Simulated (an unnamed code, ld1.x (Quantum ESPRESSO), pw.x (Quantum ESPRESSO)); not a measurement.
Equation-of-state test of one TM potential (Li (Z = 3))

```
Element                 : Li
Generator               : ld1.x (Quantum ESPRESSO) 7.5
Type                    : norm-conserving Troullier–Martins (Kleinman–Bylander form)
Functional              : PBE
Relativity              : scalar-relativistic
Frozen core             : [He]
Valence charge          : 1
Reference configuration : 2s0 2p1
Partial waves           : 2s (bound, empty): rc 2.50 bohr; 2p (bound): rc 4.20 bohr
Local potential         : the p channel
Core correction         : Bessel-smoothed model core inside 1.95 bohr
```

Crystal test: bcc Li in pw.x 7.5, no spin, 13³ k-points, Fermi–Dirac smearing 0.01 Ry, cutoffs 50/200 Ry. The reference is all-electron LAPW (unnamed code) with the same functional, mesh and smearing; V0 and B0 come from Birch–Murnaghan fits to the pressures at five volumes. Errors are pseudo minus all-electron; Δ is the rms difference of the E(V) curves that follow from these fits, minima aligned, over ±6 % about the mean V0. Mesh and smearing are coarse, so the numbers serve the comparison and aren't converged zero-temperature values; the lattice is a test structure that the element need not adopt.

All-electron: a0 = 3.436 Å (V0 = 20.29 Å³/atom), B0 = 13.8 GPa.

Problem. How far does the potential miss the all-electron equation of state?

Solution. mean pressure error (GPa): -0.38; a0 (Å): 3.399; a0 error (%): -1.10; B0 error (%): -11.0; Δ (meV/atom): 1.9. The largest radius (4.20 bohr) exceeds half the bond length (2.82 bohr), so the spheres overlap, which is one possible source of error among others. This is a poor potential for the solid.

```json
{"V (Å³/atom)": "19.352", "P all-electron (GPa)": "0.71", "P pseudo (GPa)": "0.18"}
{"V (Å³/atom)": "19.862", "P all-electron (GPa)": "0.30", "P pseudo (GPa)": "-0.14"}
{"V (Å³/atom)": "20.371", "P all-electron (GPa)": "-0.05", "P pseudo (GPa)": "-0.43"}
{"V (Å³/atom)": "20.880", "P all-electron (GPa)": "-0.38", "P pseudo (GPa)": "-0.69"}
{"V (Å³/atom)": "21.390", "P all-electron (GPa)": "-0.67", "P pseudo (GPa)": "-0.93"}
```

Problem. At the middle volume, how do free energy and pressure move when the wave cutoff is lowered (ecutrho kept at four times it)?

Solution.

```
cutoff (Ry)  shift of F (meV/atom)  shift of P (GPa)
         22                   +0.3             +0.00
         30                   +0.2             -0.00
         40                   +0.0             +0.00
```

The run at the middle volume (84 k-points, 4 iterations) took about 2.1 s on one core of a shared host (Neoverse-V2, 96 threads, 742 GiB, load 49).
